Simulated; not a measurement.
# Equation of state of chromium, diamond

The calculation used DFT, revPBE, plane waves (420 eV) with PAW, scalar-relativistic. The PAW files were generated under PBE, with cores re-solved for the functional.

The cell is scaled uniformly from the relaxed one, with fractional coordinates and shape fixed. Energies are extrapolated to zero smearing, pressures are those at the given smearing. Magnetic state: spin not included. It is not the lowest magnetic state of this structure.

```json
{"V (Å³/atom)": "14.931", "E − E₀ (meV/atom)": "84.4", "P (GPa)": "15.64"}
{"V (Å³/atom)": "15.610", "E − E₀ (meV/atom)": "33.8", "P (GPa)": "9.37"}
{"V (Å³/atom)": "16.289", "E − E₀ (meV/atom)": "7.1", "P (GPa)": "4.23"}
{"V (Å³/atom)": "16.967", "E − E₀ (meV/atom)": "0.1", "P (GPa)": "0.00"}
{"V (Å³/atom)": "17.646", "E − E₀ (meV/atom)": "9.3", "P (GPa)": "-3.49"}
{"V (Å³/atom)": "18.325", "E − E₀ (meV/atom)": "31.9", "P (GPa)": "-6.37"}
{"V (Å³/atom)": "19.004", "E − E₀ (meV/atom)": "65.5", "P (GPa)": "-8.75"}
```

Problem. Fit a third-order Birch-Murnaghan equation.

Solution. V₀ = 16.90 Å³/atom, B₀ = 97 GPa, B₀′ = 3.8.

Cost: 7 timed runs behind this (revPBE equation of state; inputs of 2 atoms) took 1.6 to 2.3 s of wall time each (median 1.9 s), on 2 threads (processor not recorded). The program was a development build.
